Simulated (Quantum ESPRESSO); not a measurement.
# CdSe (F-43m): modes at Γ and the response to a field, part 3 of 4

Aim: the zone-centre modes of CdSe (F-43m).

Quantum ESPRESSO 7.5; DFT LDA, scalar-relativistic, plane waves, GBRV ultrasoft pseudopotentials.

So far. Step 8 (Zone-centre analysis): The rule moves no optical mode by more than 0.2 cm⁻¹. Step 9 (The LO-TO splitting (1 0 0)): The field moves one mode, from 178 to 194 cm⁻¹; the others stay.

**11. Zone-centre response, volume × 0.94**

Bonds stiffen under compression, so frequencies follow the volume; the atoms are not relaxed anew.

It starts from a fresh copy of the ground state of step 10.

Contents of ph.in:

```
phonons
 &inputph
    prefix='x',
    outdir='./tmp',
    fildyn='s.dyn',
    tr2_ph=1.0d-18,
    epsil=.true.,
 /
0.000000000000 0.000000000000 0.000000000000
```

Started as:

```
$ OMP_NUM_THREADS=1 mpirun -n 4 ph.x -nk 4 -in ph.in > ph.out
```

What it wrote:

```text
[banners, grids, parts of the stress and lines that vanish by symmetry left out]
[banner, memory and clock lines left out]
Program PHONON v.7.5

     ./tmp/x.save/

     IMPORTANT: XC functional enforced from input :
     Exchange-correlation= PZ
                           (   1   1   0   0   0   0   0)
     Any further DFT definition will be discarded
     Please, verify this is what you really want

     G-vector sticks info

     negative rho (up, down):  1.916E-02 0.000E+00
     Reading collected, re-writing distributed wavefunctions in ./tmp/

     Number and degeneracy of irreps per q-point
       N         xq(1)         xq(2)         xq(3)   N irreps
       1   0.000000000   0.000000000   0.000000000       2
        3   3

     Calculation of q =    0.0000000   0.0000000   0.0000000

     phonons

     bravais-lattice index     =            2
     lattice parameter (alat)  =      11.1008  a.u.
     unit-cell volume          =     341.9802 (a.u.)^3
     number of atoms/cell      =            2
     number of atomic types    =            2
     kinetic-energy cut-off    =      50.0000  Ry
     charge density cut-off    =     400.0000  Ry
     convergence threshold     =      1.0E-18
     beta                      =       0.7000
     number of iterations used =            4
     Exchange-correlation= PZ
                           (   1   1   0   0   0   0   0)

     celldm(1)=   11.10078  celldm(2)=    0.00000  celldm(3)=    0.00000
     celldm(4)=    0.00000  celldm(5)=    0.00000  celldm(6)=    0.00000

     crystal axes: (cart. coord. in units of alat)
               a(1) = ( -0.5000  0.0000  0.5000 )
               a(2) = (  0.0000  0.5000  0.5000 )
               a(3) = ( -0.5000  0.5000  0.0000 )

     reciprocal axes: (cart. coord. in units 2 pi/alat)
               b(1) = ( -1.0000 -1.0000  1.0000 )
               b(2) = (  1.0000  1.0000  1.0000 )
               b(3) = ( -1.0000  1.0000 -1.0000 )

     Atoms inside the unit cell:

     Cartesian axes

     site n.  atom      mass           positions (alat units)
        1  Cd    112.4140   tau(    1) = (    0.00000    0.00000    0.00000  )
        2  Se     78.9710   tau(    2) = (   -0.75000    0.75000    0.75000  )

     Computing dynamical matrix for
                    q = (   0.0000000   0.0000000   0.0000000 )

     25 Sym.Ops. (with q -> -q+G )

     G cutoff = 1248.5546  (  45911 G-vectors)     FFT grid: ( 50, 50, 50)
     G cutoff =  624.2773  (  16361 G-vectors)  smooth grid: ( 36, 36, 36)
     number of k points=    47
                       cart. coord. in units 2pi/alat
        k(    1) = (   0.0000000   0.0000000   0.0000000), wk =   0.0020000
        k(    2) = (  -0.1000000   0.1000000  -0.1000000), wk =   0.0160000
        k(    3) = (  -0.2000000   0.2000000  -0.2000000), wk =   0.0160000
        [... further k-points left out ...]

     PseudoPot. # 1 for Cd read from file:
     ./pseudo/Cd.upf
     Pseudo is Ultrasoft + core correction, Zval = 12.0
     Using radial grid of  889 points,  6 beta functions with:
                l(1) =   0
                l(2) =   0
                l(3) =   1
                l(4) =   1
                l(5) =   2
                l(6) =   2
     Q(r) pseudized with  6 coefficients,  rinner =    1.000   1.000   1.000
                                                       1.000   1.000

     PseudoPot. # 2 for Se read from file:
     ./pseudo/Se.upf
     Pseudo is Ultrasoft + core correction, Zval =  6.0
     Using radial grid of  877 points,  6 beta functions with:
                l(1) =   0
                l(2) =   0
                l(3) =   1
                l(4) =   1
                l(5) =   2
                l(6) =   2
     Q(r) pseudized with  8 coefficients,  rinner =    1.300   1.300   1.300
                                                       1.300   1.300

     Mode symmetry, T_d (-43m)  point group:

     Electric field:
     Dielectric constant
     Born effective charges as d Force / d E

     Atomic displacements:
     There are    2 irreducible representations

     Representation     1      3 modes -  To be done

     Representation     2      3 modes -  To be done

     Alpha used in Ewald sum =   2.8000

     negative rho (up, down):  1.916E-02 0.000E+00

     Electric Fields Calculation

      iter #   1   av.it.:   6.4
      thresh= 1.000E-02 alpha_mix =  0.700 |ddv_scf|^2 =  4.934E-08

      iter #   2   av.it.:  16.4
      thresh= 2.221E-05 alpha_mix =  0.700 |ddv_scf|^2 =  2.749E-09

      iter #   3   av.it.:  16.4
      thresh= 5.244E-06 alpha_mix =  0.700 |ddv_scf|^2 =  3.569E-11

      iter #   4   av.it.:  16.7
      thresh= 5.974E-07 alpha_mix =  0.700 |ddv_scf|^2 =  6.914E-13

      iter #   5   av.it.:  16.6
      thresh= 8.315E-08 alpha_mix =  0.700 |ddv_scf|^2 =  4.290E-15

      iter #   6   av.it.:  16.6
      thresh= 6.550E-09 alpha_mix =  0.700 |ddv_scf|^2 =  2.164E-16

      iter #   7   av.it.:  17.1
      thresh= 1.471E-09 alpha_mix =  0.700 |ddv_scf|^2 =  1.416E-17

      iter #   8   av.it.:  17.4
      thresh= 3.763E-10 alpha_mix =  0.700 |ddv_scf|^2 =  9.324E-20

     End of electric fields calculation

          Dielectric constant in cartesian axis

          (      12.795392714      -0.000000000      -0.000000000 )
          (      -0.000000000      12.795392714       0.000000000 )
          (      -0.000000000       0.000000000      12.795392714 )

          Effective charges (d Force / dE) in cartesian axis without acoustic sum rule applied (asr)

           atom    1  Cd    Mean Z*:        2.18606
      Ex  (        2.18606       -0.00000        0.00000 )
      Ey  (        0.00000        2.18606        0.00000 )
      Ez  (       -0.00000       -0.00000        2.18606 )
           atom    2  Se    Mean Z*:       -2.21826
      Ex  (       -2.21826       -0.00000        0.00000 )
      Ey  (       -0.00000       -2.21826        0.00000 )
      Ez  (        0.00000        0.00000       -2.21826 )

          Effective charges Sum: Mean:       -0.03219
             -0.03219        0.00000        0.00000
             -0.00000       -0.03219        0.00000
              0.00000        0.00000       -0.03219

          Effective charges (d Force / dE) in cartesian axis with asr applied:
           atom    1  Cd    Mean Z*:        2.20216
      E*x (        2.20216        0.00000       -0.00000 )
      E*y (        0.00000        2.20216       -0.00000 )
      E*z (       -0.00000       -0.00000        2.20216 )
           atom    2  Se    Mean Z*:       -2.20216
      E*x (       -2.20216        0.00000        0.00000 )
      E*y (       -0.00000       -2.20216        0.00000 )
      E*z (        0.00000        0.00000       -2.20216 )

     Representation #   1 modes #   1   2   3

     Self-consistent Calculation

      iter #   1   av.it.:   5.5
      thresh= 1.000E-02 alpha_mix =  0.700 |ddv_scf|^2 =  4.584E-08

      iter #   2   av.it.:  17.2
      thresh= 2.141E-05 alpha_mix =  0.700 |ddv_scf|^2 =  2.954E-09

      iter #   3   av.it.:  17.6
      thresh= 5.435E-06 alpha_mix =  0.700 |ddv_scf|^2 =  1.954E-10

      iter #   4   av.it.:  16.9
      thresh= 1.398E-06 alpha_mix =  0.700 |ddv_scf|^2 =  3.645E-12

      iter #   5   av.it.:  17.6
      thresh= 1.909E-07 alpha_mix =  0.700 |ddv_scf|^2 =  1.426E-13

      iter #   6   av.it.:  17.6
      thresh= 3.776E-08 alpha_mix =  0.700 |ddv_scf|^2 =  5.599E-16

[...]
End of self-consistent calculation

     Convergence has been achieved

     Representation #   2 modes #   4   5   6

     Self-consistent Calculation

[...]
iter #   2   av.it.:  15.9
      thresh= 9.565E-05 alpha_mix =  0.700 |ddv_scf|^2 =  1.443E-07

      iter #   3   av.it.:  15.7
      thresh= 3.798E-05 alpha_mix =  0.700 |ddv_scf|^2 =  6.419E-11

      iter #   4   av.it.:  18.2
      thresh= 8.012E-07 alpha_mix =  0.700 |ddv_scf|^2 =  4.247E-12

      iter #   5   av.it.:  17.3
      thresh= 2.061E-07 alpha_mix =  0.700 |ddv_scf|^2 =  8.236E-14

      iter #   6   av.it.:  17.1
      thresh= 2.870E-08 alpha_mix =  0.700 |ddv_scf|^2 =  2.635E-16

      iter #   7   av.it.:  17.2
      thresh= 1.623E-09 alpha_mix =  0.700 |ddv_scf|^2 =  8.775E-18

      iter #   8   av.it.:  17.6
      thresh= 2.962E-10 alpha_mix =  0.700 |ddv_scf|^2 =  1.006E-19

     End of self-consistent calculation

     Convergence has been achieved

     Number of q in the star =    1
     List of q in the star:
          1   0.000000000   0.000000000   0.000000000

          Dielectric constant in cartesian axis

          (      12.795392714      -0.000000000      -0.000000000 )
          (      -0.000000000      12.795392714       0.000000000 )
          (      -0.000000000       0.000000000      12.795392714 )

          Effective charges (d Force / dE) in cartesian axis without acoustic sum rule applied (asr)

           atom    1  Cd    Mean Z*:        2.18606
      Ex  (        2.18606       -0.00000        0.00000 )
      Ey  (        0.00000        2.18606        0.00000 )
      Ez  (       -0.00000       -0.00000        2.18606 )
           atom    2  Se    Mean Z*:       -2.21826
      Ex  (       -2.21826       -0.00000        0.00000 )
      Ey  (       -0.00000       -2.21826        0.00000 )
      Ez  (        0.00000        0.00000       -2.21826 )

          Effective charges Sum: Mean:       -0.03219
             -0.03219        0.00000        0.00000
             -0.00000       -0.03219        0.00000
              0.00000        0.00000       -0.03219

          Effective charges (d Force / dE) in cartesian axis with asr applied:
           atom    1  Cd    Mean Z*:        2.20216
      E*x (        2.20216        0.00000       -0.00000 )
      E*y (        0.00000        2.20216       -0.00000 )
      E*z (       -0.00000       -0.00000        2.20216 )
           atom    2  Se    Mean Z*:       -2.20216
      E*x (       -2.20216        0.00000        0.00000 )
      E*y (       -0.00000       -2.20216        0.00000 )
      E*z (        0.00000        0.00000       -2.20216 )

     Diagonalizing the dynamical matrix

     q = (    0.000000000   0.000000000   0.000000000 )

 **************************************************************************
     freq (    1) =      -0.202202 [THz] =      -6.744739 [cm-1]
     freq (    2) =      -0.202202 [THz] =      -6.744739 [cm-1]
     freq (    3) =      -0.202202 [THz] =      -6.744739 [cm-1]
     freq (    4) =       5.948875 [THz] =     198.433094 [cm-1]
     freq (    5) =       5.948875 [THz] =     198.433094 [cm-1]
     freq (    6) =       5.948875 [THz] =     198.433094 [cm-1]
 **************************************************************************

     Mode symmetry, T_d (-43m)  point group:

     freq (   1-   3) =         -6.7  [cm-1]   --> T_2  G_15 P_4   I+R
     freq (   4-   6) =        198.4  [cm-1]   --> T_2  G_15 P_4   I+R
```

Elapsed: 2.5 min, on 4 MPI ranks of Arm Neoverse V2, shared host; 10 min of CPU time.

This step gave:

* miss of the charge sum rule: 0.03220 e
* largest acoustic frequency at the zone centre before the sum rule: -6.74 cm⁻¹
* highest optical zone-centre mode (no LO-TO term): 198.4 cm⁻¹
* lowest optical zone-centre mode: 198.4 cm⁻¹
* mean high-frequency dielectric constant: 12.80
* largest Born charge in size (third of the trace): 2.218 e

Born charge (rows field, columns displacement), before the sum rule (e), principal values of the symmetric part by kind of site:

| atom | atoms with these values | low | middle | high | mean |
| --- | --- | --- | --- | --- | --- |
| Cd1 | 1 | 2.19 | 2.19 | 2.19 | 2.19 |
| Se2 | 1 | -2.22 | -2.22 | -2.22 | -2.22 |

In full for Se2:

```
-2.22  0.00  0.00
 0.00 -2.22  0.00
 0.00  0.00 -2.22
```

High-frequency dielectric tensor:

```
12.80  0.00  0.00
 0.00 12.80  0.00
 0.00  0.00 12.80
```

The highest optical mode without the LO-TO term lies at 198.4 cm⁻¹.

**12. Ground state, volume × 0.97**

Contents of scf.in:

```
 &control
    calculation='scf',
    prefix='x',
    outdir='./tmp',
    pseudo_dir='./pseudo',
    tprnfor=.true.,
    tstress=.true.,
 /
 &system
    ibrav=2,
    celldm(1)=11.21764249,
    nat=2,
    ntyp=2,
    ecutwfc=50.0,
    ecutrho=400.0,
    occupations='fixed',
    nbnd=11,
 /
 &electrons
    conv_thr=1.0d-12,
    mixing_beta=0.7,
    electron_maxstep=100,
 /
ATOMIC_SPECIES
 Cd    112.4140  Cd.upf
 Se     78.9710  Se.upf
ATOMIC_POSITIONS crystal
 Cd     0.000000000   0.000000000   0.000000000
 Se     0.750000000   0.750000000   0.750000000
K_POINTS automatic
 10 10 10 0 0 0
```

Started as:

```
$ OMP_NUM_THREADS=1 mpirun -n 4 pw.x -nk 4 -in scf.in > scf.out
```

What it wrote:

```text
[banners, grids, parts of the stress and lines that vanish by symmetry left out]
[banner, memory and clock lines left out]
Program PWSCF v.7.5

[...]
kinetic-energy cutoff     =      50.0000  Ry
     charge density cutoff     =     400.0000  Ry
     scf convergence threshold =      1.0E-12
[...]
Exchange-correlation= SLA  PZ   NOGX NOGC
                           (   1   1   0   0   0   0   0)
[...]
24 Sym. Ops. (no inversion) found
[...]
number of k points=    47
[...]
End of self-consistent calculation
[...]
highest occupied, lowest unoccupied level (ev):     5.9514    6.3920
!    total energy              =    -157.78613858 Ry
[...]
convergence has been achieved in  13 iterations
[...]
atom    1 type  1   force =     0.00000000    0.00000000    0.00000000
     atom    2 type  2   force =     0.00000000    0.00000000   -0.00000000
     Total force =     0.000000     Total SCF correction =     0.000000
[...]
total   stress  (Ry/bohr**3)                   (kbar)     P=       22.49
[...]
XML data file, charge density, pseudopotentials, collected wavefunctions
```

Elapsed: 9.8 s, on 4 MPI ranks; 39 s of CPU time.

Read from the output:

| Quantity | Value |
| --- | --- |
| volume per atom | 26.15 Å³ |
| pressure | 2.249 GPa |
| gap on the k-mesh | 0.4406 eV |

**13. Linear response at Γ, volume × 0.97**

It starts from a fresh copy of the ground state of step 12.

ph.in is that of step 11.

Started as:

```
$ OMP_NUM_THREADS=1 mpirun -n 4 ph.x -nk 4 -in ph.in > ph.out
```

What it wrote:

```text
[banners, grids, parts of the stress and lines that vanish by symmetry left out]
[banner, memory and clock lines left out]
Program PHONON v.7.5

[...]
Exchange-correlation= PZ
                           (   1   1   0   0   0   0   0)
[...]
kinetic-energy cut-off    =      50.0000  Ry
     charge density cut-off    =     400.0000  Ry
     convergence threshold     =      1.0E-18
[...]
Exchange-correlation= PZ
                           (   1   1   0   0   0   0   0)
[...]
q = (   0.0000000   0.0000000   0.0000000 )
     25 Sym.Ops. (with q -> -q+G )
     G cutoff = 1274.9802  (  47591 G-vectors)     FFT grid: ( 54, 54, 54)
     G cutoff =  637.4901  (  16865 G-vectors)  smooth grid: ( 36, 36, 36)
     number of k points=    47
[...]
Mode symmetry, T_d (-43m)  point group:
[...]
Dielectric constant
[...]
End of electric fields calculation
          Dielectric constant in cartesian axis
[...]
Ey  (        0.00000        2.24704        0.00000 )
      Ez  (        0.00000        0.00000        2.24704 )
           atom    2  Se    Mean Z*:       -2.28362
      Ex  (       -2.28362        0.00000        0.00000 )
      Ey  (        0.00000       -2.28362        0.00000 )
      Ez  (       -0.00000       -0.00000       -2.28362 )
          Effective charges Sum: Mean:       -0.03658
[...]
Effective charges (d Force / dE) in cartesian axis with asr applied:
           atom    1  Cd    Mean Z*:        2.26533
[...]
atom    2  Se    Mean Z*:       -2.26533
[...]
q = (    0.000000000   0.000000000   0.000000000 )
[...]
freq (    1) =      -0.196753 [THz] =      -6.562974 [cm-1]
     freq (    2) =      -0.196753 [THz] =      -6.562974 [cm-1]
     freq (    3) =      -0.196753 [THz] =      -6.562974 [cm-1]
     freq (    4) =       5.638064 [THz] =     188.065588 [cm-1]
     freq (    5) =       5.638064 [THz] =     188.065588 [cm-1]
     freq (    6) =       5.638064 [THz] =     188.065588 [cm-1]
[...]
Mode symmetry, T_d (-43m)  point group:
     freq (   1-   3) =         -6.6  [cm-1]   --> T_2  G_15 P_4   I+R
     freq (   4-   6) =        188.1  [cm-1]   --> T_2  G_15 P_4   I+R
```

It took 2.6 min on 4 MPI ranks; 10 min of CPU time.

This step gave:

```
miss of the charge sum rule                                       : 0.03658 e
largest acoustic frequency at the zone centre before the sum rule : -6.56 cm⁻¹
highest optical zone-centre mode (no LO-TO term)                  : 188.1 cm⁻¹
lowest optical zone-centre mode                                   : 188.1 cm⁻¹
mean high-frequency dielectric constant                           : 14.85
largest Born charge in size (third of the trace)                  : 2.284 e
```

Born charge (rows field, columns displacement), before the sum rule (e), principal values of the symmetric part by kind of site:

| atom | atoms with these values | low | middle | high | mean |
| --- | --- | --- | --- | --- | --- |
| Cd1 | 1 | 2.25 | 2.25 | 2.25 | 2.25 |
| Se2 | 1 | -2.28 | -2.28 | -2.28 | -2.28 |

In full for Cd1:

```
2.25 0.00 0.00
0.00 2.25 0.00
0.00 0.00 2.25
```

The highest optical mode without the LO-TO term lies at 188.1 cm⁻¹, -10.4 from the run before.

**14. Ground state, volume × 1.03**

Changes to scf.in since step 12:

```diff
@@ -10,3 +10,3 @@
     ibrav=2,
-    celldm(1)=11.21764249,
+    celldm(1)=11.4443226,
     nat=2,
```

Started as:

```
$ OMP_NUM_THREADS=1 mpirun -n 4 pw.x -nk 4 -in scf.in > scf.out
```

What it wrote:

```text
[banners, grids, parts of the stress and lines that vanish by symmetry left out]
[banner, memory and clock lines left out]
Program PWSCF v.7.5

[...]
kinetic-energy cutoff     =      50.0000  Ry
     charge density cutoff     =     400.0000  Ry
     scf convergence threshold =      1.0E-12
[...]
Exchange-correlation= SLA  PZ   NOGX NOGC
                           (   1   1   0   0   0   0   0)
[...]
24 Sym. Ops. (no inversion) found
[...]
number of k points=    47
[...]
End of self-consistent calculation
[...]
highest occupied, lowest unoccupied level (ev):     5.1669    5.4926
!    total energy              =    -157.78715947 Ry
[...]
convergence has been achieved in  12 iterations
[...]
atom    1 type  1   force =    -0.00000000    0.00000000   -0.00000000
     atom    2 type  2   force =     0.00000000    0.00000000    0.00000000
     Total force =     0.000000     Total SCF correction =     0.000000
[...]
total   stress  (Ry/bohr**3)                   (kbar)     P=      -14.03
[...]
XML data file, charge density, pseudopotentials, collected wavefunctions
```

Elapsed: 12 s, on 4 MPI ranks.

This step gave:

```
volume per atom   : 27.76 Å³
pressure          : -1.403 GPa
gap on the k-mesh : 0.3257 eV
```

(Part 3 of 4 ends here.)

[Host names and launcher messages were left out of these logs when they were recorded.]

[Logs are printed without paths, hosts, clocks, repeated set-up lines and the standing remarks that a program may print on its own settings, such as how far it seeks lower states.]

[Hosts, paths, dates, database ids (printed as entryN), source tags and the programs' standing remarks are cut or masked in the printed files.]
